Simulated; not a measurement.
Theory: DFT PBE, scalar-relativistic, plane waves, PAW. Settings: cutoff 420 eV, Γ-centred meshes spaced at most about 0.3 Å⁻¹, and about 0.25 Å⁻¹ or finer for metals (2π included), Gaussian smearing. No spin polarisation in the final relaxations.

These are static total energies at zero pressure.

Compare these two cells of SnSbS, each relaxed at this level.

A.

Space group P4/mmm (No. 123). a = 3.896 Å, b = 3.896 Å, c = 5.655 Å, α = 90.00°, β = 90.00°, γ = 90.00°
```tsv
atom	site	symmetry	x	y	z
Sn	1d	4/mmm	0.5000	0.5000	0.5000
Sb	1a	4/mmm	0.0000	0.0000	0.0000
S	1c	4/mmm	0.5000	0.5000	0.0000
```

B.

Space group P4/mmm (No. 123). a = 3.785 Å, b = 3.785 Å, c = 6.230 Å, α = 90.00°, β = 90.00°, γ = 90.00°
```
atom  site  symmetry       x       y       z
  Sn    1d     4/mmm  0.5000  0.5000  0.5000
  Sb    1c     4/mmm  0.5000  0.5000  0.0000
   S    1a     4/mmm  0.0000  0.0000  0.0000
```

Problem. Which form is favoured at zero pressure, and by what margin per atom?

Solution. B is lower, by 22 meV/atom. A has space group P4/mmm (No. 123), 28.6 Å³/atom and no gap on its mesh; B has space group P4/mmm (No. 123), 29.8 Å³/atom and no gap. The shortest distance is 2.75 Å (Sb–S) in A and 2.68 Å (Sb–S) in B. The lower one is the more open, so pressure narrows the difference. Even the lower one lies +0.20 eV/atom against the reference forms of the elements (uncorrected), so neither is stable at this level. In A, Sn has 2 S at 2.83 Å; Sb has 4 S at 2.75 Å; S is surrounded by 4 Sb at 2.75 Å and 2 Sn at 2.83 Å. In B, Sn is surrounded by 2 Sb at 3.11 Å; Sb has 4 S at 2.68 Å and 2 Sn at 3.11 Å; S is surrounded by 4 Sb at 2.68 Å. Both come from invented guesses. A third cell relaxed alike, in P3m1, lies 222 meV/atom below the lower of the two.

Spin–orbit coupling, which can matter for Sb, is left out. In P4/mmm at 28.6 Å³/atom, P4/mmm at 29.8 Å³/atom an odd number of electrons in the primitive cell allows no gap without spin; a larger cell or a magnetic state could open one. A magnetic state wasn't ruled out in cells without spin, among them P4/mmm at 28.6 Å³/atom. Cells relaxed within their symmetry can be saddle points.

Timing: 3 of the runs behind this (PBE cell relaxation; inputs of 3 atoms) needed 2.6 to 6.3 min of wall time each, on one thread of AMD EPYC (Zen 3). Launch command: `dft run input.yaml --threads 1 --pin off --max-ram 2560MiB --backend cpu --events-out ev --progress --plain --runs-dir out`. The hosts were shared, and the program was a development build.
